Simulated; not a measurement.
# Forms of LaO4: one energy to predict

Method: DFT PBE, scalar-relativistic, plane waves, PAW. All cells share a 420 eV cutoff and Γ-centred k meshes spaced at most about 0.3 Å⁻¹ (about 0.25 or finer for metals, 2π included). No spin polarisation.

These are static total energies at zero pressure. Rows are sorted by volume; energies count from the lowest form computed. Coordination counts O atoms around La (those within 1.25 times the shortest such distance or 1.15 times the sum of covalent radii; a plus sign parts nearer from farther groups). The table shows 5 of 6 forms computed.

```tsv
row	form	source	atoms	coordination	V (Å³/atom)	gap on mesh (eV)	ΔE (meV/atom)
1	P6/mmm	invented	5	La 12	11.9	0	0
2	I4/mmm	invented	5	La 10	12.0	0	?
3	I4/m	invented	5	La 4+8	13.6	0	176
4	R-3m	invented	5	La 6	14.7	0	840
5	P-4m2	invented	5	La 4+2	22.1	0	159
```

The cell of row 2:

```
La O
1.0
    -2.19894    2.19894    3.10009
     2.19894   -2.19894    3.10009
     2.19894    2.19894   -3.10009
La O
1 4
Direct
  0.00000 0.00000 0.00000
  0.75000 0.25000 0.50000
  0.25000 0.75000 0.50000
  0.40160 0.40160 0.00000
  0.59840 0.59840 0.00000
```

Question: Estimate the missing energy, and say where the row ranks.

Answer: 99 meV/atom, which puts it above row 1 and below row 5. Counting O atoms around La, row 2 has La 10 and the lowest form (row 1) has La 12. Row 2 and the lowest form (row 1) both hold O–O pairs.

An observed structure of this formula, if there is one, may be missing.

In P6/mmm, I4/mmm, P-4m2, I4/m, R-3m an odd number of electrons in the primitive cell allows no gap without spin; a larger cell or a magnetic state could open one. A magnetic state wasn't ruled out in cells without spin, among them P6/mmm, I4/mmm, P-4m2, I4/m, R-3m. Cells relaxed within their symmetry can be saddle points. Some structure types and database cells were kept out of the candidates from the start, so a known form may be missing.
